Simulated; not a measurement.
The calculation used DFT PBE, scalar-relativistic, plane waves, PAW. Each cell gets a short relaxation within its symmetry: 420 eV, a coarse mesh through Γ, smearing of 0.2 eV, at most 16 steps to 0.08 eV/Å and 0.8 GPa. No spin polarisation. Energies are free energies per atom, good to about 0.1 eV/atom between metallic cells, end volumes are rough, and groups of ends are read at 0.1 Å.

Two trial cells of Ge6Pd, not yet relaxed:

A.

```
CELL_PARAMETERS angstrom
5.44413 0.00000 0.00000
-2.72206 4.71475 0.00000
0.00000 0.00000 4.99653
ATOMIC_POSITIONS crystal
Ge 0.30361 0.30361 0.26629
Ge 0.00000 0.69639 0.26629
Ge 0.69639 0.00000 0.26629
Ge 0.00000 0.30361 0.73371
Ge 0.30361 0.00000 0.73371
Ge 0.69639 0.69639 0.73371
Pd 0.00000 0.00000 0.50000
```

B.

```
CELL_PARAMETERS angstrom
4.90828 0.00000 0.00000
0.00000 4.90828 0.00000
0.00000 0.00000 5.30147
ATOMIC_POSITIONS crystal
Ge 0.72168 0.50000 0.84195
Ge 0.27832 0.50000 0.84195
Ge 0.50000 0.27832 0.15805
Ge 0.50000 0.72168 0.15805
Ge 0.00000 0.00000 0.00000
Ge 0.00000 0.00000 0.50000
Pd 0.50000 0.50000 0.50000
```

Problem. Does the order of the two change on relaxation?

Solution. As given, B is lower by 0.58 eV/atom. Relaxed, A is lower by 0.22 eV/atom, so the order turns round. A goes from P-31m at 18.3 Å³/atom to P-31m at 19.4 Å³/atom and gains 1.81 eV/atom. B goes from P-4m2 at 18.2 Å³/atom to P-4m2 at 23.1 Å³/atom and gains 1.01 eV/atom. The closest pair in A goes from Ge–Pd at 2.02 Å to Ge–Pd at 2.61 Å. The closest pair in B goes from Ge–Pd at 2.11 Å to Ge–Pd at 2.45 Å. At the end: counting Ge atoms around Pd (those within 1.25 times the shortest such distance or 1.15 times the sum of covalent radii), A has Pd 6 and B has Pd 4. B holds Ge–Ge pairs (shortest 2.48 Å); in A the shortest Ge–Ge distance is 2.81 Å, near bonding range too. The lowest end among all the guesses of this search lies 0.17 eV/atom under the better of the two.

Of two of the runs behind this (PBE cell relaxation; inputs of 7 atoms), the shorter took 26 s of wall time and the longer 34 s, on one thread of Intel Xeon 6975P-C (Granite Rapids). Launch command: `dft run input.yaml --threads 1 --pin off --max-ram 2560MiB --backend cpu --events-out ev --progress --plain --runs-dir out`. The hosts were shared, so the times are rough. The program was a development build.
